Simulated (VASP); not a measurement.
# Pd: RPA pressure from two volumes

Pd, Im-3m (no. 229), 1 atom in the cell. PBE, RPA total energies; PAW potentials Pd_GW (PBE set).

k mesh of the exchange step: 8 × 8 × 8; Volumes (share of the given one): 0.97, 1.03; Procedure: DFT and exact exchange, then all-in-one ACFDT on the same mesh.

## Input

INCAR.step1:
```
SYSTEM = Pd
ALGO = Normal
EDIFF = 1E-8
ENCUT = 350
GGA = PE
ISMEAR = 0
KPAR = 8
LASPH = .TRUE.
LCHARG = .FALSE.
LREAL = .FALSE.
LWAVE = .TRUE.
PREC = Accurate
SIGMA = 0.05
```

INCAR.step2:
```
SYSTEM = Pd
AEXX = 1.0
AGGAC = 0.0
ALDAC = 0.0
ALGO = Eigenval
EDIFF = 1E-8
ENCUT = 350
GGA = PE
ISMEAR = 0
KPAR = 8
LASPH = .TRUE.
LCHARG = .FALSE.
LHFCALC = .TRUE.
LREAL = .FALSE.
LWAVE = .FALSE.
NELM = 1
PREC = Accurate
PRECFOCK = Fast
SIGMA = 0.05
```

INCAR.step3:
```
SYSTEM = Pd
ALGO = ACFDT
EDIFF = 1E-8
ENCUT = 350
ESF_SPLINES = .TRUE.
GGA = PE
ISMEAR = 0
LASPH = .TRUE.
LCHARG = .FALSE.
LREAL = .FALSE.
LWAVE = .FALSE.
NOMEGA = 24
PREC = Accurate
PRECFOCK = Fast
SIGMA = 0.05
```

KPOINTS:
```
Automatic mesh
0
Gamma
  8 8 8
  0 0 0
```

POSCAR.step1:
```
Pd
1.0
   -1.5563982878      1.5563982878      1.5563982878
    1.5563982878     -1.5563982878      1.5563982878
    1.5563982878      1.5563982878     -1.5563982878
Pd
1
Direct
    0.0000000000      0.0000000000      0.0000000000
```

POSCAR.step4:
```
Pd
1.0
   -1.5878491511      1.5878491511      1.5878491511
    1.5878491511     -1.5878491511      1.5878491511
    1.5878491511      1.5878491511     -1.5878491511
Pd
1
Direct
    0.0000000000      0.0000000000      0.0000000000
```

Commands (each step's output is kept before the next begins):
```
cat potpaw_PBE.64/Pd_GW/POTCAR > POTCAR
cp INCAR.step1 INCAR
cp POSCAR.step1 POSCAR
mpirun -np 8 vasp_std > vasp.out
cp INCAR.step2 INCAR
mpirun -np 8 vasp_std > vasp.out
rm WAVECAR CHG
cp INCAR.step3 INCAR
mpirun -np 8 vasp_std > vasp.out
rm WAVECAR CHG
cp INCAR.step1 INCAR
cp POSCAR.step4 POSCAR
mpirun -np 8 vasp_std > vasp.out
cp INCAR.step2 INCAR
mpirun -np 8 vasp_std > vasp.out
rm WAVECAR CHG
cp INCAR.step3 INCAR
mpirun -np 8 vasp_std > vasp.out
```

## Result

- RPA pressure (GPa): -6.3
- Volumes (Å³/atom): 15.081, 16.014
- Energy, smaller less larger volume (meV/atom): -36.9
- Pressure with exact exchange and no correlation (GPa): 1.8
- Pressure from correlation alone (GPa): -8.1
- Pressure in PBE (GPa): -1.4

The pressure is the energy difference between the two volumes (0.97 and 1.03 of the given one) over their difference.

VASP 6.6.1 took 754 s on 8 cores (Intel Xeon Platinum 8488C (Sapphire Rapids)), a shared host.
